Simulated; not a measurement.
`NB(F)F` + `CC(=O)O` → `CC(=O)OB(F)F` + NH₃ at 400 K and 1 bar (ligand exchange at a B–N bond).

Isolated molecules relaxed with PBE0-D4/def2-TZVP; ΔE leaves out vibrations. CCSD(T)/CBS adds triple-zeta CCSD(T) − MP2 to the extrapolated MP2 energy (def2 sets, frozen cores). This one scheme is used for every species. Each species was taken in one conformer, which may not be the lowest.

```tsv
species	CCSD(T)/CBS energy (Eh)	H − E (kJ/mol)	S (J/(mol·K))
`NB(F)F`	-280.46129	117.6	292.4
`CC(=O)O`	-228.87529	185.0	309.7
`CC(=O)OB(F)F`	-452.81860	196.2	395.4
NH₃	-56.50880	104.2	203.1
```

H − E and S are ideal-gas, rigid-rotor, harmonic terms from PBE0-D4/def2-TZVP, for one conformer and one mirror image of each species. 1 Eh = 2625.50 kJ/mol, R = 8.31446 J/(mol·K).

Problem. By hand: ΔE, ΔH, ΔS and ΔG.

Solution. ΔE = (-452.81860) + (-56.50880) − (-280.46129) − (-228.87529) = 0.00918 Eh = 24.1 kJ/mol. Δ(H − E) = 196.2 + 104.2 − 117.6 − 185.0 = -2.2, so ΔH = 21.9 kJ/mol. ΔS = 395.4 + 203.1 − 292.4 − 309.7 = -3.6 J/(mol·K). ΔG = 21.9 − 400 × (-3.6)/1000 = 23.3 kJ/mol.

Problem. By hand: the equilibrium constant, and the temperature at which ΔG would vanish if ΔH and ΔS stayed fixed.

Solution. log₁₀ K = −ΔG/(RT ln 10) = -3.0. ΔH and −TΔS have one sign here, so there is no such temperature. One of them is within its doubt of zero, so this could turn.

The number of gas molecules stays the same, so ΔS is small and ΔH decides. A doubt of 5 kJ/mol in ΔE shifts log₁₀ K by 0.7 here. Other conformers and mirror images would add mixing entropy, several J/(mol·K) or more a flexible species. Modes under 60 cm⁻¹, often nearly free rotors, make the harmonic entropy too high. These are equilibria of isolated gas molecules and say nothing of rates. Largest T1 diagnostic: 0.015 (customary marks: 0.02 for closed shells, 0.045 for open ones).

Wall-clock times of runs on species here (4 to 10 atoms): PBE0-D4/def2-TZVP relaxation (4 runs), 2.4 to 37 s each; PBE0-D4/def2-TZVP vibrational analysis (4 runs), 7.5 to 91 s each. They ran on 2 to 4 threads of AMD EPYC 7R13 or Intel Xeon 6975P-C (where recorded). Some hosts were shared with other jobs. The program was a development build.
